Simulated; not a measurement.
## LaPb3: dispersion energy and energy above zero pressure cell against volume per atom

All results are calculated. Plane-wave density functional theory, PAW datasets, Gaussian smearing 0.05 eV: one cell with all forces under 0.002 eV/angstrom; stress (xx yy zz yz xz xy) and pressure positive in compression; spin moments; energy counted from the lowest of this functional's runs near zero pressure.

Cell of the first row (space group Pm-3m, No. 221):
```
LaPb3
1.0
      4.8548     0.0000     0.0000
      0.0000     4.8548     0.0000
      0.0000     0.0000     4.8548
La Pb
1 3
Direct
  0.00000 0.00000 0.00000
  0.00000 0.50000 0.50000
  0.50000 0.50000 0.00000
  0.50000 0.00000 0.50000
```

Settings of every row: functional r2SCAN; exact exchange fraction 0; fraction rule fixed; exchange screening 0 Å⁻¹; dispersion D3(BJ)-ATM; spin treatment none; moment partition spheres; spin axis none; wave cutoff 500 eV; k mesh 6x6x6; SCF start atoms; lower state search light; symmetry use detected.

Atom first moment, atom hubbard u: 0 on all atoms.

Limits: no spin-orbit coupling, which matters for these elements.

| row | volume per atom (Å³) | dispersion energy (meV per atom) | energy above zero pressure cell (meV per atom) | pressure (GPa) |
| --- | --- | --- | --- | --- |
| 1 | 28.606 | -189.5 | 8.84 | 2.47 |
| 2 | 29.202 | -186.2 | 2.12 | 1.17 |
| 3 | 29.52 | -184.5 | 0.45 | 0.53 |
| 4 | 29.638 | ? | ? | ? |
| 5 | 29.798 | -183 | 0 | 0 |
| 6 | 30.394 | -179.8 | 2 | -1.05 |
| 7 | 30.99 | -176.8 | 7.69 | -1.98 |

Question: what dispersion energy and energy above zero pressure cell should row 4 give?

Worked fit of dispersion energy. Take u = (V_r/V)^(2/3) − 1 with V_r = 29.659 Å³ an atom, which is twice the finite (Eulerian) strain; such expansions in the strain, on which the Birch-Murnaghan equation of state is built, carry the rest volume and the bulk modulus. The shown rows have u = 0.02439, 0.01041, 0.00314, -0.00311, -0.01619, -0.02884. Least squares give dispersion energy = −183.73 − 238.7 × u + 75 × u² meV per atom. All shown rows lie on it to the printed digit. The withheld row has u = 0.00047, so the fit gives −183.73 − 238.7 × (0.00047) + 75 × (0.00047)² = -183.8 meV per atom.

The calculation gave -183.8 meV per atom. The fit meets it to the printed digit.

Worked fit of energy above zero pressure cell. Take u = (V_r/V)^(2/3) − 1 with V_r = 29.659 Å³ an atom, which is twice the finite (Eulerian) strain; such expansions in the strain, on which the Birch-Murnaghan equation of state is built, carry the rest volume and the bulk modulus. The shown rows have u = 0.02439, 0.01041, 0.00314, -0.00311, -0.01619, -0.02884. Least squares give energy above zero pressure cell = 0.109 + 71.43 × u + 11676 × u² + 2947 × u³ meV per atom; a parabola predicts inner rows, each left out in turn, worse (root mean square 0.017 against 0.0022 meV per atom). All shown rows lie on it to the printed digit. Its lowest point lies at u = -0.0031, or V = 29.8 Å³ an atom, and the curvature there gives the bulk modulus at fixed shape and fractions, B = (4/9)(1 + u)² E″(u)/V = 55.3 GPa. The withheld row has u = 0.00047, so the fit gives 0.109 + 71.43 × (0.00047) + 11676 × (0.00047)² + 2947 × (0.00047)³ = 0.15 meV per atom.

The calculation gave 0.15 meV per atom. The fit meets it to the printed digit.

The other values of row 4: pressure 0.3 GPa.

Run times: 7 timed runs behind this (inputs of 4 atoms) took 3.8 to 4.5 s of wall time each (median 3.9 s), on 4 threads of Arm Neoverse V1. Launch command: `dft run input.yaml --threads 4 --pin off --max-ram 6144MiB --backend cpu --events-out ev --progress --plain --runs-dir out`. The hosts were shared with other jobs. The program was a development build.
